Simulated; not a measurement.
Ga4P3N, ordered on the zincblende lattice (P-4m2) with 8 atoms a cell at its r2SCAN geometry, run in a PAW code at 4 levels of theory. The cell comes from a prototype generator: it can be a known phase or a hypothetical one. No magnetic order is allowed.

The PBE+SOC input:
```yaml
crystal:
  lattice:
    - [3.7051411101, 0.0, 0.0]
    - [0.0, 3.7051411101, 0.0]
    - [0.0, 0.0, 10.3239379144]
  atoms:
    - { symbol: "N", position: [0.0, 0.0, 0.0] }
    - { symbol: Ga, position: [0.0, 0.5, 0.9066937149] }
    - { symbol: P, position: [0.5, 0.5, 0.7713046713] }
    - { symbol: Ga, position: [0.5, 0.0, 0.6362074076] }
    - { symbol: P, position: [0.0, 0.0, 0.5] }
    - { symbol: Ga, position: [0.0, 0.5, 0.3637925924] }
    - { symbol: P, position: [0.5, 0.5, 0.2286953287] }
    - { symbol: Ga, position: [0.5, 0.0, 0.0933062851] }
kpoints:
  mp_grid: { grid: [8, 8, 4] }
  band_path:
    path:
      - [0.0, 0.0, 0.0]
      - [0.0, 0.5, 0.0]
      - [0.5, 0.5, 0.0]
      - [0.0, 0.0, 0.5]
      - [0.0, 0.5, 0.5]
      - [0.5, 0.5, 0.5]
    npoints: 1
hamiltonian:
  xc: pbe
scf:
  occupations: { method: fermi_dirac, width: 0.02 }
  n_extra_bands: 12
magnetization:
  noncollinear: true
  spin_orbit: true
output:
  forces: true
  stress: true
  eigenvalues: true
```

Main results, then, where recorded, the levels near the gap in eV from the Fermi energy (columns number the bands from 0), one row a point of the path (Γ, X, M, Z, R, A):
```
Crystal: 8 atoms, lattice volume = 141.728 Å³
Symmetry: 8 space group operations + 8 with time reversal
Magnetic group: BNS 115.284 (UNI 944)
```
```
Basis set: ecut = 420 eV, 2787 PW (Γ)
Bands: 84, of which v1, the nominal top of the filled ones, is band 72 counted from 1 (71 counted from 0)
k-points: 45 of 256 (time reversal used)
Free energy (F): -17785.699946 eV
Fermi energy:    8.180956 eV
--- Forces (eV/Å), atoms counted from 1 ---
  atom   1  N       0.00000      0.00000      0.00000
  atom   2  Ga      0.00000      0.00000      0.02001
  atom   3  P       0.00000      0.00000    -0.02600
  atom   4  Ga      0.00000      0.00000    -0.00122
  atom   5  P       0.00000      0.00000      0.00000
  atom   6  Ga      0.00000      0.00000      0.00122
  atom   7  P       0.00000      0.00000      0.02600
  atom   8  Ga      0.00000      0.00000    -0.02001
--- Stress (GPa, compression-positive) ---
        2.982591       0.000000       0.000000
        0.000000       2.982591       0.000000
        0.000000       0.000000       3.073042
  P = ⅓ Tr σ = 3.0127 GPa (30.127 kbar)
```
```tsv
band_66	band_67	band_68	band_69	band_70	band_71	band_72	band_73	band_74	band_75	band_76	band_77
-0.579	-0.579	-0.327	-0.327	-0.284	-0.284	0.280	0.280	1.867	1.867	1.976	1.976
-1.221	-1.221	-1.148	-1.148	-1.069	-1.069	0.549	0.549	2.239	2.239	3.208	3.208
-3.110	-3.110	-3.077	-3.077	-3.005	-3.005	1.232	1.232	1.492	1.492	1.909	1.909
-1.185	-1.185	-0.638	-0.638	-0.617	-0.617	1.101	1.101	1.683	1.683	2.355	2.355
-1.189	-1.189	-1.150	-1.150	-1.106	-1.106	1.334	1.334	2.512	2.512	2.565	2.565
-3.549	-3.549	-3.399	-3.399	-3.350	-3.350	2.230	2.230	2.448	2.448	2.449	2.449
```

The PBE+SOC gap is direct at Γ: 0.56 eV.

Task: In the first input these blocks are replaced (the band path and keys that only write files left aside):
```yaml
hamiltonian:
  xc: r2scan
scf:
  occupations: { method: fixed }
  n_extra_bands: 6
```
(magnetization left out)
What comes out?

Result:
```
Basis set: ecut = 500 eV, 3597 PW (Γ)
Bands: 42, of which v1, the nominal top of the filled ones, is band 36 counted from 1 (35 counted from 0)
k-points: 45 of 256 (time reversal used)
Free energy (F): -17826.519397 eV
Fermi energy:    7.689629 eV
--- Forces (eV/Å), atoms counted from 1 ---
  atom   1  N       0.00000      0.00000      0.00000
  atom   2  Ga      0.00000      0.00000      0.00862
  atom   3  P       0.00000      0.00000    -0.00258
  atom   4  Ga      0.00000      0.00000      0.00151
  atom   5  P       0.00000      0.00000      0.00000
  atom   6  Ga      0.00000      0.00000    -0.00151
  atom   7  P       0.00000      0.00000      0.00258
  atom   8  Ga      0.00000      0.00000    -0.00862
--- Stress (GPa, compression-positive) ---
       -0.051870       0.000000       0.000000
        0.000000      -0.051870       0.000000
        0.000000       0.000000       0.052867
  P = ⅓ Tr σ = -0.0170 GPa (-0.170 kbar)
```
```tsv
band_33	band_34	band_35	band_36	band_37	band_38
-0.299	0.000	0.000	0.913	2.488	2.593
-0.957	-0.878	-0.806	1.164	2.961	3.924
-2.917	-2.895	-2.837	1.824	2.054	2.508
-0.918	-0.333	-0.333	1.654	2.298	2.986
-0.924	-0.879	-0.842	1.946	3.193	3.258
-3.368	-3.227	-3.152	2.814	3.040	3.060
```
With r2SCAN the gap is 0.91 eV and direct, at Γ. The mean stress is close to zero (-0.02 GPa).

Task: Another run on the same cell gave
```
Basis set: ecut = 420 eV, 2787 PW (Γ)
Bands: 42, of which v1, the nominal top of the filled ones, is band 36 counted from 1 (35 counted from 0)
k-points: 12 of 32
hybrid outer 1: dexx = +3.856e-2 eV, tail = 1.20e-4 eV
hybrid outer 2: dexx = +4.531e-6 eV, tail = 6.80e-8 eV, Δε = 3.92e-3 eV, ΔF = 7.14e-3 eV/Å
Free energy (F): -17788.705414 eV
Fermi energy:    7.415611 eV
--- Forces (eV/Å), atoms counted from 1 ---
  atom   1  N       0.00000      0.00000      0.00000
  atom   2  Ga      0.00000      0.00000      0.08685
  atom   3  P       0.00000      0.00000      0.00843
  atom   4  Ga      0.00000      0.00000    -0.00713
  atom   5  P       0.00000      0.00000      0.00000
  atom   6  Ga      0.00000      0.00000      0.00713
  atom   7  P       0.00000      0.00000    -0.00843
  atom   8  Ga      0.00000      0.00000    -0.08685
--- Stress (GPa, compression-positive) ---
        0.872944       0.000000       0.000000
        0.000000       0.872944       0.000000
        0.000000       0.000000       0.298937
  P = ⅓ Tr σ = 0.6816 GPa (6.816 kbar)
```
```tsv
band_33	band_34	band_35	band_36	band_37	band_38
-0.343	0.000	0.000	1.357	3.008	3.040
-0.995	-0.896	-0.838	1.685	3.479	4.518
-3.054	-3.054	-2.914	2.201	2.486	3.028
-0.962	-0.336	-0.336	2.084	2.786	3.511
-0.962	-0.897	-0.875	2.497	3.727	3.800
-3.516	-3.502	-3.317	3.267	3.490	3.616
```
Which level of theory and mesh gave it?

Result: It is HSE06, judged by the exchange loop and the size of the gap (a near hybrid could fit too), on 4×4×2; the blocks that differ from the first input, but for the band path:
```yaml
kpoints:
  mp_grid: { grid: [4, 4, 2] }
hamiltonian:
  xc: hse06
scf:
  occupations: { method: fixed }
  n_extra_bands: 6
```
(magnetization left out)
The HSE06 gap is direct at Γ: 1.36 eV. The mean pressure at these positions is +0.7 GPa, compression counted positive. (The program warns that its thresholds are loose for a hybrid's stress.)

PBE0. Against the first input these blocks differ (the band path and keys that only write files left aside):
```yaml
kpoints:
  mp_grid: { grid: [4, 4, 2] }
hamiltonian:
  xc: pbe0
scf:
  occupations: { method: fixed }
  n_extra_bands: 6
```
(magnetization left out)

```
Basis set: ecut = 420 eV, 2787 PW (Γ)
Bands: 42, of which v1, the nominal top of the filled ones, is band 36 counted from 1 (35 counted from 0)
k-points: 12 of 32
hybrid outer 1: dexx = +5.253e-2 eV, tail = 1.41e-4 eV
hybrid outer 2: dexx = +7.631e-6 eV, tail = 1.00e-7 eV, Δε = 4.02e-3 eV, ΔF = 5.69e-3 eV/Å
hybrid outer 3: dexx = +4.802e-9 eV, tail = 1.24e-9 eV, Δε = 9.49e-5 eV, ΔF = 4.55e-5 eV/Å
Free energy (F): -17789.466767 eV
Fermi energy:    7.059335 eV
--- Forces (eV/Å), atoms counted from 1 ---
  atom   1  N       0.00000      0.00000      0.00000
  atom   2  Ga      0.00000      0.00000      0.06957
  atom   3  P       0.00000      0.00000      0.01086
  atom   4  Ga      0.00000      0.00000    -0.00771
  atom   5  P       0.00000      0.00000      0.00000
  atom   6  Ga      0.00000      0.00000      0.00771
  atom   7  P       0.00000      0.00000    -0.01086
  atom   8  Ga      0.00000      0.00000    -0.06957
--- Stress (GPa, compression-positive) ---
        0.629789       0.000000       0.000000
        0.000000       0.629789       0.000000
        0.000000       0.000000       0.094861
  P = ⅓ Tr σ = 0.4515 GPa (4.515 kbar)
```
```tsv
band_33	band_34	band_35	band_36	band_37	band_38
-0.328	0.000	0.000	2.028	3.706	3.732
-1.015	-0.910	-0.853	2.357	4.169	5.228
-3.084	-3.084	-2.937	2.885	3.173	3.722
-0.979	-0.342	-0.342	2.770	3.478	4.213
-0.980	-0.911	-0.891	3.186	4.426	4.500
-3.564	-3.540	-3.351	3.967	4.191	4.322
```

With PBE0 the gap is 2.03 eV and direct, at Γ. With the atoms held, the mean pressure is +0.5 GPa (compression positive). The stress of a hybrid is loosely converged here.

Small level splittings and stresses of the hybrids carry the error of their coarser meshes.

Totals of different functionals, or with and without spin-orbit coupling, can't be compared.

Only the levels marked +SOC include spin-orbit coupling.

The meshes of the hybrids are coarse, so their gaps aren't converged to the digits shown.

Time and hardware: 7 timed runs behind this (inputs of 8 atoms) took 17 to 82 s of wall time each (median 35 s), on 4 threads of Arm Neoverse V1. Of these: PBE band structure, 17 s; r2SCAN single point, 23 s; PBE relaxation, 30 s; r2SCAN relaxation, 35 s; HSE06 single point, 75 s; PBE0 single point, 82 s. Launch command: `dft run input.yaml --threads 4 --pin off --max-ram 6451MiB --backend cpu --events-out ev --progress --plain --runs-dir out`. Each time covers all that its run computed. The hosts were shared, so the times are rough. The program was a development build.
